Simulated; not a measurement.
A trial cell of Na₂Pd₂O₃, before relaxation:

```xyz
7
Lattice="5.4243 0.0000 0.0000 0.0000 2.5125 3.6545 0.0000 -2.5125 3.6545" Properties=species:S:1:pos:R:3 pbc="T T T"
Na    0.0000    0.0000    4.2750
Na    0.0000    0.0000    1.3158
Pd    2.7121    0.9436    2.8484
Pd    2.7121   -0.9436    2.8484
O     0.0000   -1.2429    3.2036
O     0.0000    1.2429    3.2036
O     2.7121    0.0000    3.7274
```

The calculation used DFT PBE, scalar-relativistic, plane waves, PAW. Cutoff 420 eV, Gaussian smearing, Γ-centred meshes. Cell and atoms relax first on a coarse mesh, the cell is then made exact in the group found at 0.06 to 0.08 Å, and last on a converged mesh; the steps can't lower the symmetry of their start. No spin polarisation.

A guess keeps its type if space group and coordination stay and the shape of the cell changes little (axis ratios within about 15 %, angles within 6°); the volume may change.

Question: Does this structure survive the relaxation?

Answer: It doesn't keep its type. The symmetry goes from Amm2 (No. 38) to P4/mmm (No. 123). The volume per atom shrinks by 12.2 %, from 14.2 to 12.5 Å³. The shortest distance goes from 1.29 Å (Pd–O) to 2.07 Å (Na–O and Pd–O). Counting neighbours within 15 % of an atom's shortest distance, the start has Na 2/4, O 1/2, Pd 1 and the end Na 4/6, O 6, Pd 4. In detail, at the end around Na on its first site lie 2 O at 2.07 Å, 4 O at 2.30 Å and 8 Pd at 3.09 Å; Pd has 2 O at 2.07 Å, 2 O at 2.30 Å and 8 Na at 3.09 Å; O on a site of symmetry mmm is surrounded by 2 Pd at 2.07 Å and 4 Na at 2.30 Å; 2 more sites not described.

```xyz
7
Lattice="4.6007 0.0000 0.0000 0.0000 4.6007 0.0000 0.0000 0.0000 4.1329" Properties=species:S:1:pos:R:3 pbc="T T T"
Na    0.0000    0.0000    0.0000
Na    2.3004    2.3004    0.0000
Pd    2.3004    0.0000    2.0664
Pd    0.0000    2.3004    2.0664
O     0.0000    2.3004    0.0000
O     2.3004    0.0000    0.0000
O     0.0000    0.0000    2.0664
```

Formation energies are uncorrected and refer to the elements' standard structures at the same level (O₂ as a molecule).

Question: At what energy does it end?

Answer: −0.64 eV/atom.

The last run used an 8×8×8 mesh for its 7-atom cell and Gaussian smearing of 0.10 eV. Symmetry constrained the relaxation, so the result can be a saddle point. Another cell of the same search, in I4/mmm, lies 41 meV/atom lower, so this cell isn't the stable form at this level.

In counts of neighbours, a slash parts the counts of unlike sites.

Wall time of the runs with 7 atoms in the input, where recorded: PBE single point (2 runs), 23 s each; PBE cell relaxation (3 runs), 65 s to 4.8 min each. They ran on one thread of Arm Neoverse V1. Launch command: `dft run input.yaml --threads 1 --pin off --max-ram 2560MiB --backend cpu --events-out ev --progress --plain --runs-dir out`. The times give a sense of scale, and aren't a controlled comparison. The hosts were shared, and the program was a development build.
